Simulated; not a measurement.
Relaxed sheet of SrIBr (a trial structure of the 1T type):

```xyz
3
Lattice="4.6206 0.0000 0.0000 -2.3103 4.0016 0.0000 0.0000 0.0000 32.0000" Properties=species:S:1:pos:R:3 pbc="T T F"
Sr    0.0000    0.0000   16.1220
Br    0.0000    2.6677   17.6462
I     2.3103    1.3339   14.2318
```

These are results of DFT PBE+D3(BJ), scalar-relativistic, plane waves, PAW, not measurements. Settings: cutoff 420 eV, Γ-centred mesh 6×6×1 on the computed 3-atom cell, Gaussian smearing of 0.02 eV; no spin polarisation. The sheet is isolated along c (Coulomb cut-off).

Atoms relax at each strain; stress is positive in compression. Unstrained: gap 4.44 eV, thickness 3.414 Å.

(1) How does it respond to strain along x (y held) of -2, +2, +5 %?

Spin-orbit coupling is left out, which matters for the bands of heavy elements.

## Answers

(1)
| strain (%) | ΔE (meV/cell) | σxx (N/m) | σyy (N/m) | gap | thickness (Å) |
| --- | --- | --- | --- | --- | --- |
| -2 | 4.1 | 0.35 | 0.08 | 4.30 eV | 3.466 |
| +2 | 3.4 | -0.30 | -0.06 | 4.47 eV | 3.364 |
| +5 | 21.6 | -0.74 | -0.16 | 4.41 eV | 3.289 |

Wall-clock times with 3 atoms in the input, where recorded: PBE+D3(BJ) cell relaxation, 37 s; PBE+D3(BJ) relaxation (3 runs), 62 to 67 s each. They ran on one thread (processor not recorded). The times give a sense of scale, and aren't a controlled comparison. The program was a development build.
